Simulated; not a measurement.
## Thermal properties of GaO from its phonons

Level of theory: DFT PBE, scalar-relativistic, plane waves, PAW. Settings: 420 eV plane-wave cutoff, Γ-centred 12×12×12 mesh, fixed occupations. No spin polarisation. Phonons by linear response, acoustic sum rule imposed.

Equilibrium structure at this level:
```cif
data_structure
_symmetry_space_group_name_H-M 'R3m:H'
_symmetry_Int_Tables_number 160
_cell_length_a 3.1009
_cell_length_b 3.1009
_cell_length_c 21.9628
_cell_angle_alpha 90.000
_cell_angle_beta 90.000
_cell_angle_gamma 120.000
_cell_volume 182.89
loop_
_atom_site_label
_atom_site_type_symbol
_atom_site_symmetry_multiplicity
_atom_site_Wyckoff_symbol
_atom_site_fract_x
_atom_site_fract_y
_atom_site_fract_z
_atom_site_occupancy
Ga1 Ga 3 a 0.66667 0.33333 0.27616 1
Ga2 Ga 3 a 0.00000 0.00000 0.05687 1
O1 O 3 a 0.00000 0.00000 0.24282 1
O2 O 3 a 0.33333 0.66667 0.09015 1
```

This structure is a trial: an element of a database structure was replaced and the cell relaxed, so another structure or a mixture of phases may lie lower. The crystal is built of layers and no dispersion correction was added, so the binding between them is poorly described, and with it their spacing and whatever depends on it. The q mesh is coarse, so values between its points are rough.

Force constants from linear response on a 3×3×3 q mesh, interpolated to a fine mesh.

Phonon density of states, in bins of 10 cm⁻¹:
bin centre (cm⁻¹), share of modes (%) and a bar:
```
       -5        0.0
        5        0.1
       15        0.3 ##
       25        0.4 ##
       35        0.5 ##
       45        0.6 ###
       55        0.7 ####
       65        0.9 #####
       75        1.3 #######
       85        2.1 ###########
       95        5.0 ##########################
      105        1.1 ######
      115        1.2 ######
      125        1.4 #######
      135        1.8 ##########
      145        4.9 ##########################
      155        2.0 ###########
      165        5.2 ###########################
      175        2.1 ###########
      185        1.6 #########
      195        3.0 ################
      205        2.6 ##############
      215        5.6 #############################
      225        5.6 ##############################
      235        0.0
      245        0.0
      255        0.0
      265        0.0
      275        0.0
      285        0.0
      295        0.0
      305        0.0
      315        0.0
      325        0.0
      335        0.0
      345        0.0
      355        0.0
      365        0.0
      375        0.2 #
      385        2.2 ###########
      395        1.8 #########
      405        2.3 ############
      415        3.7 ####################
      425        4.2 ######################
      435        1.0 ######
      445        0.6 ###
      455        4.5 ########################
      465        5.7 ##############################
      475        4.0 #####################
      485        2.3 ############
      495        0.9 #####
      505        0.7 ####
      515        3.8 ####################
      525        2.7 ##############
      535        1.1 ######
      545        0.8 ####
      555        1.2 ######
      565        2.6 ##############
      575        3.1 #################
      585        0.7 ####
      595        0.0
```

(1) What is the zero-point energy per atom?

(2) How large are the vibrational entropy and heat capacity at 300 K?

(3) Tabulate them against temperature.

## Answers

(1) 58.6 meV.

(2) S = 2.68 k_B and C_V = 2.41 k_B per atom, 80 % of the Dulong–Petit value.

(3)
| T (K) | F_vib (meV/atom) | S (k_B/atom) | C_V (k_B/atom) |
| --- | --- | --- | --- |
| 100 | 56.2 | 0.74 | 1.08 |
| 200 | 45.2 | 1.79 | 1.96 |
| 300 | 25.8 | 2.68 | 2.41 |
| 400 | -0.5 | 3.41 | 2.64 |
| 500 | -32.6 | 4.01 | 2.76 |
| 600 | -69.4 | 4.52 | 2.83 |
| 700 | -110.3 | 4.96 | 2.87 |
| 800 | -154.8 | 5.35 | 2.90 |
| 900 | -202.4 | 5.69 | 2.92 |
| 1000 | -252.8 | 6.00 | 2.93 |

Cost: 1 run of about 3.8 core-hours, on Intel Xeon 6975P-C (Granite Rapids) (shared hosts).